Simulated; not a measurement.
**Kick test of a cell of TiGe**

The structure comes from a generated guess, relaxed at this level; another structure or a mixture of phases may lie lower.

All numbers below come from an electronic-structure code, DFT PBE, scalar-relativistic, plane waves, PAW. Settings: cutoff 420 eV, Γ-centred mesh 20×20×14 on the computed 2-atom cell, Gaussian smearing of 0.10 eV; no spin polarisation.

The cell below (2 atoms, space group P4/mmm (No. 123)) is relaxed within its symmetry.

```
CELL_PARAMETERS angstrom
2.88477 0.00000 0.00000
0.00000 2.88477 0.00000
0.00000 0.00000 3.83116
ATOMIC_POSITIONS crystal
Ti 0.50000 0.50000 0.50000
Ge 0.00000 0.00000 0.00000
```

For the test a repeat of it with 4 atoms (edges 2.88, 3.83, 5.77 Å) was strained at random (σ = 1.5 % a component), the atoms were moved at random (σ = 0.05 Å), and all was relaxed again on a coarse 8×6×4 mesh (in the run’s order of axes) with 0.20 eV smearing, with no symmetry imposed.

Task: Does it come back?

Result: It doesn't return. The energy falls by 46 meV/atom on that mesh, the volume changes by 1.4 %, and the end has space group C2/m (No. 12) at a loose tolerance. Relaxed again on a 20×20×14 mesh with 0.10 eV smearing, the new structure lies 47 meV/atom below the first (mesh in the axes of the run's cell; the cell below is made exact in the group named). Space group C2/m (No. 12), monoclinic, a = 4.624 Å, b = 3.725 Å, c = 3.776 Å, β = 95.8°. Ti is surrounded by 4 Ge at 2.65 Å, 2 Ge at 2.83 Å, 4 Ti at 2.97 Å and 2 Ge at 3.13 Å; Ge has 4 Ti at 2.65 Å, 2 Ti at 2.83 Å, 4 Ge at 2.97 Å and 2 Ti at 3.13 Å.

```cif
data_structure
_symmetry_space_group_name_H-M 'P 1'
_symmetry_Int_Tables_number 1
_cell_length_a 2.9689
_cell_length_b 2.9689
_cell_length_c 3.7758
_cell_angle_alpha 94.485
_cell_angle_beta 94.485
_cell_angle_gamma 77.710
_cell_volume 32.35
loop_
_atom_site_label
_atom_site_type_symbol
_atom_site_fract_x
_atom_site_fract_y
_atom_site_fract_z
_atom_site_occupancy
Ti1 Ti 0.50000 0.50000 0.00000 1
Ge1 Ge 0.00000 0.00000 0.50000 1
```

Wall-clock times, where recorded: PBE single point (4 atoms), 2.9 s; PBE cell relaxation (3 runs, 2 to 4 atoms), 36 s to 1.8 min each. They ran on one thread of Intel Xeon 6975P-C (Granite Rapids). Launch command: `dft run input.yaml --threads 1 --pin off --max-ram 2560MiB --backend cpu --events-out ev --progress --plain --runs-dir out`. This isn't a like-for-like benchmark. The hosts were shared with other jobs. The program was a development build.
